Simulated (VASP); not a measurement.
# From one sheet to two: 1T-MgI2 monolayer, part 5 of 9

Aim: relax 1T-MgI2 monolayer, place its levels against the vacuum, then find how two sheets stack and bind.

VASP 6.6.1, plane waves and PAW; the level of theory is named at each step.

So far. Step 6 (The slab in a field, field 0.1): Energy at zero smearing: -56.19930 eV.

## (7) With spin-orbit coupling

This step: r2SCAN with rVV10, spin-orbit coupling; plane waves and PAW (Mg, I) (VASP 6.6.1).

For heavy elements spin-orbit coupling shifts the highest filled levels.

File INCAR:

```
SYSTEM = MgI2
PREC = Normal
ENCUT = 350
EDIFF = 1E-06
NELM = 120
ISMEAR = 0
SIGMA = 0.03
LREAL = .FALSE.
ALGO = Normal
METAGGA = R2SCAN
LUSE_VDW = .TRUE.
IVDW_NL = 2
BPARAM = 11.95
CPARAM = 0.0093
LASPH = .TRUE.
LNONCOLLINEAR = .TRUE.
MAGMOM = 0 0 0 0 0 0 0 0 0
NBANDS = 28
GGA_COMPAT = .FALSE.
LSORBIT = .TRUE.
LWAVE = .FALSE.
LCHARG = .FALSE.
KPAR = 4
IDIPOL = 3
LDIPOL = .TRUE.
DIPOL = 0.5 0.5 0.5
```

File POSCAR:

```
MgI2
1.0
    4.1565879362      0.0000000000      0.0000000000
   -2.0782939681      3.5997107458      0.0000000000
    0.0000000000      0.0000000000     22.0000000000
Mg I
1 2
Direct
    0.0000000000      0.0000000000      0.5000000000
    0.3333333333      0.6666666667      0.4241456073
    0.6666666667      0.3333333333      0.5758543927
```

File KPOINTS:

```
Automatic mesh
0
Gamma
9 9 1
0 0 0
```

File KPOINTS_OPT:

```
Line mode
14
Line-mode
Reciprocal
  0.00000000   0.00000000   0.00000000 GAMMA
  0.50000000   0.00000000   0.00000000 M

  0.50000000   0.00000000   0.00000000 M
  0.33333333   0.33333333   0.00000000 K

  0.33333333   0.33333333   0.00000000 K
  0.00000000   0.00000000   0.00000000 GAMMA
```

The projector-augmented-wave data sets are Mg and I (PBE family, release 64).

Started as:

```console
$ mpirun -np 4 vasp_ncl
```

Output:

```text
[... set-up lines as in an earlier step ...]
 entering main loop
       N       E                     dE             d eps       ncg     rms          rms(c)
Total rVV10 correction in eV:      0.6768392    24.2664470
Total rVV10 correction in eV:      0.6768392    24.2664470
Total rVV10 correction in eV:      0.6768392    24.2664470
Total rVV10 correction in eV:      0.6768392    24.2664470
DAV:   1     0.486936213263E+02    0.48694E+02   -0.36822E+03   688   0.571E+02
DAV:   2    -0.447198173642E+02   -0.93413E+02   -0.88043E+02  1080   0.123E+02
DAV:   3    -0.584004985883E+02   -0.13681E+02   -0.13600E+02   876   0.528E+01
DAV:   4    -0.588879384391E+02   -0.48744E+00   -0.48707E+00   928   0.126E+01
DAV:   5    -0.588972747152E+02   -0.93363E-02   -0.93342E-02   948   0.208E+00    0.643E+00
Total rVV10 correction in eV:      0.6842724    24.2665691
Total rVV10 correction in eV:      0.6842724    24.2665691
Total rVV10 correction in eV:      0.6842724    24.2665691
Total rVV10 correction in eV:      0.6842724    24.2665691
DAV:   6    -0.564158074637E+02    0.24815E+01   -0.58148E-01   828   0.515E+00    0.488E+00
Total rVV10 correction in eV:      0.6891834    24.2665110
Total rVV10 correction in eV:      0.6891834    24.2665110
Total rVV10 correction in eV:      0.6891834    24.2665110
Total rVV10 correction in eV:      0.6891834    24.2665110
DAV:   7    -0.564265032481E+02   -0.10696E-01   -0.52081E-02   900   0.137E+00    0.308E+00
Total rVV10 correction in eV:      0.6994277    24.2664325
Total rVV10 correction in eV:      0.6994277    24.2664325
Total rVV10 correction in eV:      0.6994277    24.2664325
Total rVV10 correction in eV:      0.6994277    24.2664325
DAV:   8    -0.564343720629E+02   -0.78688E-02   -0.89271E-02   812   0.171E+00    0.846E-01
Total rVV10 correction in eV:      0.6958039    24.2664300
Total rVV10 correction in eV:      0.6958039    24.2664300
Total rVV10 correction in eV:      0.6958039    24.2664300
Total rVV10 correction in eV:      0.6958039    24.2664300
DAV:   9    -0.564285307852E+02    0.58413E-02   -0.16673E-02   760   0.745E-01    0.380E-01
Total rVV10 correction in eV:      0.6959958    24.2664300
Total rVV10 correction in eV:      0.6959958    24.2664300
Total rVV10 correction in eV:      0.6959958    24.2664300
Total rVV10 correction in eV:      0.6959958    24.2664300
DAV:  10    -0.564288997370E+02   -0.36895E-03   -0.83411E-04   808   0.176E-01    0.129E-01
Total rVV10 correction in eV:      0.6961609    24.2664302
Total rVV10 correction in eV:      0.6961609    24.2664302
Total rVV10 correction in eV:      0.6961609    24.2664302
Total rVV10 correction in eV:      0.6961609    24.2664302
DAV:  11    -0.564289814940E+02   -0.81757E-04   -0.43479E-05   820   0.574E-02    0.540E-02
Total rVV10 correction in eV:      0.6964365    24.2664305
Total rVV10 correction in eV:      0.6964365    24.2664305
Total rVV10 correction in eV:      0.6964365    24.2664305
Total rVV10 correction in eV:      0.6964365    24.2664305
DAV:  12    -0.564290250233E+02   -0.43529E-04   -0.12107E-04   832   0.101E-01    0.275E-02
Total rVV10 correction in eV:      0.6964695    24.2664308
Total rVV10 correction in eV:      0.6964695    24.2664308
Total rVV10 correction in eV:      0.6964695    24.2664308
Total rVV10 correction in eV:      0.6964695    24.2664308
DAV:  13    -0.564290746501E+02   -0.49627E-04   -0.13123E-04   820   0.136E-01    0.211E-02
Total rVV10 correction in eV:      0.6965293    24.2664312
Total rVV10 correction in eV:      0.6965293    24.2664312
Total rVV10 correction in eV:      0.6965293    24.2664312
Total rVV10 correction in eV:      0.6965293    24.2664312
DAV:  14    -0.564291380146E+02   -0.63365E-04   -0.18880E-04   752   0.154E-01    0.259E-03
Total rVV10 correction in eV:      0.6965385    24.2664315
Total rVV10 correction in eV:      0.6965385    24.2664315
Total rVV10 correction in eV:      0.6965385    24.2664315
Total rVV10 correction in eV:      0.6965385    24.2664315
DAV:  15    -0.564291885131E+02   -0.50498E-04   -0.21314E-04   800   0.121E-01    0.238E-03
Total rVV10 correction in eV:      0.6965449    24.2664318
Total rVV10 correction in eV:      0.6965449    24.2664318
Total rVV10 correction in eV:      0.6965449    24.2664318
Total rVV10 correction in eV:      0.6965449    24.2664318
DAV:  16    -0.564292121655E+02   -0.23652E-04   -0.26539E-04   732   0.172E-01    0.186E-03
Total rVV10 correction in eV:      0.6965653    24.2664357
Total rVV10 correction in eV:      0.6965653    24.2664357
Total rVV10 correction in eV:      0.6965653    24.2664357
Total rVV10 correction in eV:      0.6965653    24.2664357
DAV:  17    -0.564292456630E+02   -0.33497E-04   -0.22501E-04   840   0.148E-01    0.377E-03
Total rVV10 correction in eV:      0.6965653    24.2664343
Total rVV10 correction in eV:      0.6965653    24.2664343
Total rVV10 correction in eV:      0.6965653    24.2664343
Total rVV10 correction in eV:      0.6965653    24.2664343
DAV:  18    -0.564292763663E+02   -0.30703E-04   -0.21487E-04   752   0.165E-01    0.378E-03
Total rVV10 correction in eV:      0.6965640    24.2664347
Total rVV10 correction in eV:      0.6965640    24.2664347
Total rVV10 correction in eV:      0.6965640    24.2664347
Total rVV10 correction in eV:      0.6965640    24.2664347
DAV:  19    -0.564292606133E+02    0.15753E-04   -0.20940E-04   712   0.146E-01    0.208E-03
Total rVV10 correction in eV:      0.6965610    24.2664352
Total rVV10 correction in eV:      0.6965610    24.2664352
Total rVV10 correction in eV:      0.6965610    24.2664352
Total rVV10 correction in eV:      0.6965610    24.2664352
DAV:  20    -0.564292840103E+02   -0.23397E-04   -0.29416E-04   736   0.184E-01    0.119E-03
Total rVV10 correction in eV:      0.6965582    24.2664361
Total rVV10 correction in eV:      0.6965582    24.2664361
Total rVV10 correction in eV:      0.6965582    24.2664361
Total rVV10 correction in eV:      0.6965582    24.2664361
DAV:  21    -0.564293102987E+02   -0.26288E-04   -0.42589E-04   688   0.189E-01    0.219E-03
Total rVV10 correction in eV:      0.6965563    24.2664366
Total rVV10 correction in eV:      0.6965563    24.2664366
Total rVV10 correction in eV:      0.6965563    24.2664366
Total rVV10 correction in eV:      0.6965563    24.2664366
DAV:  22    -0.564292998060E+02    0.10493E-04   -0.23374E-04   688   0.155E-01    0.134E-03
Total rVV10 correction in eV:      0.6965525    24.2664374
Total rVV10 correction in eV:      0.6965525    24.2664374
Total rVV10 correction in eV:      0.6965525    24.2664374
Total rVV10 correction in eV:      0.6965525    24.2664374
DAV:  23    -0.564293019431E+02   -0.21372E-05   -0.10129E-04   720   0.108E-01    0.929E-04
[...]
Total rVV10 correction in eV:      0.6965404    24.2665110
DAV:  41    -0.564298320038E+02   -0.12357E-03   -0.26893E-04   680   0.182E-01    0.120E-02
Total rVV10 correction in eV:      0.6965410    24.2665250
Total rVV10 correction in eV:      0.6965410    24.2665250
Total rVV10 correction in eV:      0.6965410    24.2665250
Total rVV10 correction in eV:      0.6965410    24.2665250
DAV:  42    -0.564299410458E+02   -0.10904E-03   -0.21932E-04   716   0.155E-01    0.135E-02
Total rVV10 correction in eV:      0.6965414    24.2665342
Total rVV10 correction in eV:      0.6965414    24.2665342
Total rVV10 correction in eV:      0.6965414    24.2665342
Total rVV10 correction in eV:      0.6965414    24.2665342
DAV:  43    -0.564299647870E+02   -0.23741E-04   -0.14801E-04   680   0.140E-01    0.145E-02
Total rVV10 correction in eV:      0.6965417    24.2665422
Total rVV10 correction in eV:      0.6965417    24.2665422
Total rVV10 correction in eV:      0.6965417    24.2665422
Total rVV10 correction in eV:      0.6965417    24.2665422
DAV:  44    -0.564300444401E+02   -0.79653E-04   -0.13601E-04   672   0.124E-01    0.157E-02
Total rVV10 correction in eV:      0.6965418    24.2665478
Total rVV10 correction in eV:      0.6965418    24.2665478
Total rVV10 correction in eV:      0.6965418    24.2665478
Total rVV10 correction in eV:      0.6965418    24.2665478
DAV:  45    -0.564300755613E+02   -0.31121E-04   -0.11043E-04   672   0.120E-01    0.165E-02
Total rVV10 correction in eV:      0.6965420    24.2665529
Total rVV10 correction in eV:      0.6965420    24.2665529
Total rVV10 correction in eV:      0.6965420    24.2665529
Total rVV10 correction in eV:      0.6965420    24.2665529
DAV:  46    -0.564301745334E+02   -0.98972E-04   -0.11047E-04   672   0.113E-01    0.174E-02
Total rVV10 correction in eV:      0.6965422    24.2665563
Total rVV10 correction in eV:      0.6965422    24.2665563
Total rVV10 correction in eV:      0.6965422    24.2665563
Total rVV10 correction in eV:      0.6965422    24.2665563
DAV:  47    -0.564301518922E+02    0.22641E-04   -0.76868E-05   672   0.104E-01    0.177E-02
Total rVV10 correction in eV:      0.6965424    24.2665594
Total rVV10 correction in eV:      0.6965424    24.2665594
Total rVV10 correction in eV:      0.6965424    24.2665594
Total rVV10 correction in eV:      0.6965424    24.2665594
DAV:  48    -0.564301996606E+02   -0.47768E-04   -0.47687E-05   672   0.774E-02    0.183E-02
Total rVV10 correction in eV:      0.6965424    24.2665612
Total rVV10 correction in eV:      0.6965424    24.2665612
Total rVV10 correction in eV:      0.6965424    24.2665612
Total rVV10 correction in eV:      0.6965424    24.2665612
DAV:  49    -0.564301540082E+02    0.45652E-04   -0.32528E-05   672   0.629E-02    0.184E-02
Total rVV10 correction in eV:      0.6965424    24.2665623
Total rVV10 correction in eV:      0.6965424    24.2665623
Total rVV10 correction in eV:      0.6965424    24.2665623
Total rVV10 correction in eV:      0.6965424    24.2665623
DAV:  50    -0.564301558997E+02   -0.18915E-05   -0.15018E-05   696   0.478E-02    0.185E-02
Total rVV10 correction in eV:      0.6965425    24.2665625
Total rVV10 correction in eV:      0.6965425    24.2665625
Total rVV10 correction in eV:      0.6965425    24.2665625
Total rVV10 correction in eV:      0.6965425    24.2665625
DAV:  51    -0.564301302230E+02    0.25677E-04   -0.13453E-05   704   0.408E-02    0.184E-02
Total rVV10 correction in eV:      0.6965423    24.2665624
Total rVV10 correction in eV:      0.6965423    24.2665624
Total rVV10 correction in eV:      0.6965423    24.2665624
Total rVV10 correction in eV:      0.6965423    24.2665624
DAV:  52    -0.564301525169E+02   -0.22294E-04   -0.84385E-06   688   0.345E-02    0.183E-02
Total rVV10 correction in eV:      0.6965423    24.2665633
Total rVV10 correction in eV:      0.6965423    24.2665633
Total rVV10 correction in eV:      0.6965423    24.2665633
Total rVV10 correction in eV:      0.6965423    24.2665633
DAV:  53    -0.564301409672E+02    0.11550E-04   -0.27976E-06   696   0.209E-02    0.182E-02
Total rVV10 correction in eV:      0.6965422    24.2665638
Total rVV10 correction in eV:      0.6965422    24.2665638
Total rVV10 correction in eV:      0.6965422    24.2665638
Total rVV10 correction in eV:      0.6965422    24.2665638
DAV:  54    -0.564301590034E+02   -0.18036E-04   -0.59089E-06   684   0.266E-02    0.182E-02
Total rVV10 correction in eV:      0.6965422    24.2665643
Total rVV10 correction in eV:      0.6965422    24.2665643
Total rVV10 correction in eV:      0.6965422    24.2665643
Total rVV10 correction in eV:      0.6965422    24.2665643
DAV:  55    -0.564301375811E+02    0.21422E-04   -0.32605E-06   688   0.221E-02    0.181E-02
Total rVV10 correction in eV:      0.6965424    24.2665638
Total rVV10 correction in eV:      0.6965424    24.2665638
Total rVV10 correction in eV:      0.6965424    24.2665638
Total rVV10 correction in eV:      0.6965424    24.2665638
DAV:  56    -0.564301008804E+02    0.36701E-04   -0.16085E-05   688   0.430E-02    0.178E-02
Total rVV10 correction in eV:      0.6965423    24.2665647
Total rVV10 correction in eV:      0.6965423    24.2665647
Total rVV10 correction in eV:      0.6965423    24.2665647
Total rVV10 correction in eV:      0.6965423    24.2665647
DAV:  57    -0.564301180230E+02   -0.17143E-04   -0.11218E-05   688   0.382E-02    0.179E-02
Total rVV10 correction in eV:      0.6965423    24.2665643
Total rVV10 correction in eV:      0.6965423    24.2665643
Total rVV10 correction in eV:      0.6965423    24.2665643
Total rVV10 correction in eV:      0.6965423    24.2665643
DAV:  58    -0.564301230669E+02   -0.50439E-05   -0.23420E-06   688   0.180E-02    0.180E-02
Total rVV10 correction in eV:      0.6965423    24.2665644
Total rVV10 correction in eV:      0.6965423    24.2665644
Total rVV10 correction in eV:      0.6965423    24.2665644
Total rVV10 correction in eV:      0.6965423    24.2665644
DAV:  59    -0.564301306277E+02   -0.75607E-05   -0.16030E-06   624   0.151E-02    0.181E-02
Total rVV10 correction in eV:      0.6965423    24.2665644
Total rVV10 correction in eV:      0.6965423    24.2665644
Total rVV10 correction in eV:      0.6965423    24.2665644
Total rVV10 correction in eV:      0.6965423    24.2665644
DAV:  60    -0.564301307140E+02   -0.86341E-07   -0.17420E-06   632   0.161E-02
Total rVV10 correction in eV:      0.6965459    24.2664435
Total rVV10 correction in eV:      0.6965459    24.2664435
Total rVV10 correction in eV:      0.6965459    24.2664435
Total rVV10 correction in eV:      0.6965459    24.2664435
Total rVV10 correction in eV:      0.6965422    24.2665638
Total rVV10 correction in eV:      0.6965422    24.2665638
Total rVV10 correction in eV:      0.6965422    24.2665638
Total rVV10 correction in eV:      0.6965422    24.2665638
   1 F= -.56430131E+02 E0= -.56430131E+02  d E =-.446482E-14  mag=     0.0000    -0.0000    -0.0000
 Start KPOINTS_OPT (optional k-point list driver)
k-point batch [1-12\42]
       N       E                     dE             ncg
DAV:   1    -0.260715728854E+03   -0.18209E+04      680
DAV:   2    -0.133035877161E+04   -0.10696E+04     1024
DAV:   3    -0.150310159238E+04   -0.17274E+03      872
DAV:   4    -0.150947053652E+04   -0.63689E+01      992
DAV:   5    -0.150955741952E+04   -0.86883E-01      920
DAV:   6    -0.150955982775E+04   -0.24082E-02      980
DAV:   7    -0.150955989741E+04   -0.69666E-04      928
DAV:   8    -0.150955990037E+04   -0.29566E-05      804
DAV:   9    -0.150955990053E+04   -0.16003E-06      684
[...]
k-point batch [37-42\42]
       N       E                     dE             ncg
DAV:   1     0.161253407769E+04   -0.33468E+03      336
DAV:   2     0.107847496433E+04   -0.53406E+03      488
DAV:   3     0.988151258851E+03   -0.90324E+02      464
DAV:   4     0.984909564402E+03   -0.32417E+01      484
DAV:   5     0.984862627619E+03   -0.46937E-01      476
DAV:   6     0.984861316485E+03   -0.13111E-02      488
DAV:   7     0.984861273117E+03   -0.43368E-04      492
DAV:   8     0.984861271281E+03   -0.18353E-05      384
DAV:   9     0.984861271181E+03   -0.10052E-06      340
```

Wall time 19 min (4 MPI ranks of AMD EPYC 7R43, shared host); peak memory 3.1 GiB.

OUTCAR, selected parts (step 7):

```text
   k-points           NKPTS =     12   k-points in BZ     NKDIM =     12   number of bands    NBANDS=     28

   NELECT =      16.0000    total number of electrons

 dipolmoment           0.000000      0.000000     -0.000000 electrons x Angstroem

 E-fermi :  -3.5382

 k-point     1 :       0.0000    0.0000    0.0000
  band No.  band energies     occupation
    ...
     12      -4.0655      1.00000
     13      -3.9981      1.00000
     14      -3.9980      1.00000
     15      -3.6869      1.00000
     16      -3.6869      1.00000
     17       0.8458      0.00000
     18       0.8458      0.00000
     19       1.5652      0.00000
     20       1.5652      0.00000
     21       2.6486      0.00000
    ...

  Total        0.0159728      0.0159728      0.0062587      0.0000000     -0.0000000      0.0000000
  in kB        0.0777436      0.0777436      0.0304624      0.0000000     -0.0000000      0.0000000
  external PRESSURE =       0.0619832 kB  Pullay stress =       0.0000000 kB

 POSITION                                       TOTAL-FORCE (eV/Angst)
 -----------------------------------------------------------------------------------
      0.00000      0.00000     11.00000        -0.000000      0.000000      0.000000
     -0.00000      2.39981      9.33120        -0.000000      0.000000     -0.009010
      2.07829      1.19990     12.66880         0.000000     -0.000000      0.009010
 -----------------------------------------------------------------------------------
    total drift:                                0.000000     -0.000000     -0.000000

  FREE ENERGIE OF THE ION-ELECTRON SYSTEM (eV)
  ---------------------------------------------------
  free  energy   TOTEN  =       -56.4301307140 eV

  energy  without entropy=      -56.4301307140  energy(sigma->0) =      -56.43013071

 vacuum level on the upper side and lower side of the slab         2.672         2.672

 Spin-Orbit-Coupling matrix elements
 Ion:    1  E_soc:     -0.0001001
 Ion:    2  E_soc:     -0.2339500
 Ion:    3  E_soc:     -0.2339500

[... 7 parts as in an earlier step ...]

[... 8 further parts left out ...]
```

Numbers from this step:

| Property | Result |
| --- | --- |
| electronic steps | 60 |
| free energy (TOTEN) | -56.4301 eV |
| Fermi energy | -3.538 eV |
| least gap on mesh and path | 3.894 eV |
| least direct gap on mesh and path | 4.494 eV |
| dipole moment | 0, 0, 0 e·Å |

On-site spin-orbit energy by atom:

```
atom  on-site spin-orbit energy (eV)
 Mg1                           0.000
  I2                          -0.234
  I3                          -0.234
```

Electronic bands along the path, in eV, zero at the valence-band top; v1 is the highest filled band, c1 the lowest empty one:

```csv
point,v4,v3,v2,v1,c1,c2,c3,c4
Γ,-0.31,-0.31,0.00,0.00,4.53,4.53,5.25,5.25
0.46 of the way,-0.85,-0.85,-0.35,-0.35,4.92,4.92,5.89,5.90
M,-1.28,-1.27,-0.60,-0.60,3.89,3.90,5.76,5.77
0.54 of the way,-1.22,-1.22,-0.85,-0.85,4.51,4.52,6.56,6.58
K,-1.15,-1.14,-1.00,-1.00,4.72,4.72,6.71,6.76
0.54 of the way,-0.93,-0.93,-0.53,-0.53,5.16,5.16,6.34,6.36
Γ,-0.31,-0.31,0.00,0.00,4.53,4.53,5.25,5.25
```

The path shows an indirect gap of 3.89 eV (valence top at Γ, conduction bottom at M). The least direct gap is 4.49 eV.

(Part 5 of 9 ends here.)

[Lines on the potential files, build, host, timing and source positions are cut from VASP's logs without a mark.]

[Logs are printed without paths, hosts, clocks, repeated set-up lines and the standing remarks that a program may print on its own settings, such as how far it seeks lower states.]

[Hosts, paths, dates, database ids (printed as entryN), source tags and the programs' standing remarks are cut or masked in the printed files.]

[Runs that stopped without an error message from VASP are left out.]

[In band tables of VASP the shares of atoms and orbitals are scaled to a sum of 1 inside the atoms' spheres.]
